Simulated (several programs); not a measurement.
**HgO (honeycomb monolayer) from semi-empirical methods to plane-wave DFT**

A free-standing honeycomb monolayer of HgO, relaxed with r2SCAN in the unnamed code, was computed with several methods. In-plane lattice: a = 3.712 Å, b = 3.712 Å, γ = 120.0°; thickness between the outer nuclei 0.00 Å. Around Hg lie 3 O at 2.14 Å; around O lie 3 Hg at 2.14 Å. Note: simulated data, non-magnetic, for a generated structure that need not be the stable one.

```
Hg O
1.0
     3.71207    0.00000    0.00000
    -1.85603    3.21475    0.00000
     0.00000    0.00000   24.60000
Hg O
1 1
Cartesian
  0.0000 2.1432 8.2000
  1.8560 1.0716 8.2000
```
Periodic in the plane only; c spans the vacuum.

Gaps and times are for a single point on this cell. Times are rough, from shared hosts (AMD EPYC 7R13 Processor; Arm Neoverse V2; NVIDIA H100 80GB HBM3), and each method has its own mesh and cell size. PM6 (MOPAC), PM7 (MOPAC), GFN1-xTB (tblite), GFN2-xTB (tblite) treat a cluster of cells at its zone centre, which samples few k points: where these miss a band edge, the gap comes out too large for that reason alone. Gaps from k meshes are read at a limited set of points (mesh, symmetry points, PBE's band edges), so each method's own least gap may be somewhat smaller. xTB and the PM methods were fitted mostly to molecules, and can miss a solid's gap by electronvolts. Minimal bases can be far off for gaps. Times of the plane-wave ladder aren't listed, since it ran on unlike processors and cards. d marks a direct gap, i an indirect one (no mark: not told apart), a dash a value that wasn't computed or didn't pass its checks.

```
                              method              kind  gap (eV)  atoms computed  processor time
                         PM6 (MOPAC)    semi-empirical      9.91         cluster               –
                         PM7 (MOPAC)    semi-empirical      6.58         cluster               –
                   GFN1-xTB (tblite)     tight binding      0.87         cluster               –
                   GFN2-xTB (tblite)     tight binding      0.19         cluster               –
light PBE (260 eV and a coarse mesh)  light plane-wave         0               2           2.7 s
              PBE/single zeta (GPAW)       small basis      0.02               2               –
                                 LDA         semilocal         0               2               –
                                 PBE         semilocal         0               2               –
                             PBE+SOC         semilocal    0.35 i               2               –
                              r2SCAN         semilocal         0               2               –
                               HSE06            hybrid    0.18 d               2               –
                           HSE06+SOC            hybrid    0.16 d               2               –
                                PBE0            hybrid    0.83 d               2               –
```

Against HSE06 (0.18 eV) and with closed or daggered gaps left aside, the nearest gap at the points sampled is that of GFN2-xTB (tblite) (+0.01 eV) and the farthest that of PM6 (MOPAC) (+9.73 eV). HSE06 is only a yardstick of convenience, and nearness to it can be luck.

With PBE and r2SCAN the bands overlap or touch, or nearly. Semilocal functionals can close a real gap, so this doesn't show a metal; small gaps of other methods may in turn close between the points read or with spin-orbit coupling, and the solid may be a semimetal.

Only the rows marked +SOC include spin-orbit coupling.
